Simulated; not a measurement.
Structures of Y3W: which is lowest?

Plane-wave DFT with scalar-relativistic PAW potentials, cutoff 420 eV, Γ-centred meshes chosen by cell and gap, Gaussian smearing with energies taken to zero width. Every cell was relaxed (cell and atoms) in a run of its own, within the symmetry of its start. Functional: PBE.

Relaxed structures (starts from databases or built by putting these elements on another compound's sites):
A. Pm-3n, 8 atoms in the computed cell, a = 5.938 Å; sites (symmetry × multiplicity) Y -4m.2 × 6, W m-3. × 2; start: built
B. Pm-3m, 4 atoms in the computed cell, a = 4.693 Å; sites (symmetry × multiplicity) Y 4/mm.m × 3, W m-3m × 1; start: built

Q: Rank them by energy. Could pressure change the order?

A:
```tsv
structure	group	E − E(lowest) (meV/atom)	V (Å³/atom)	gap on mesh (eV)
B	Pm-3m	0.0	25.85	0.00
A	Pm-3n	153	26.17	0.00
```

B is lowest, 153 meV/atom under A. The lowest is also the densest of these, so pressure wouldn't bring one of the others in at first order. Other structures may lie lower than all of these, and vibrations aren't counted.

Spin-orbit coupling is left out, which matters for the bands of heavy elements.

Of two timed runs behind this (PBE cell relaxation; inputs of 4 to 8 atoms), the shorter needed 54 s of wall time and the longer 87 s, on one thread of Intel Xeon Platinum 8259CL (Skylake/Cascade Lake). The hosts were shared, and the program was a development build.
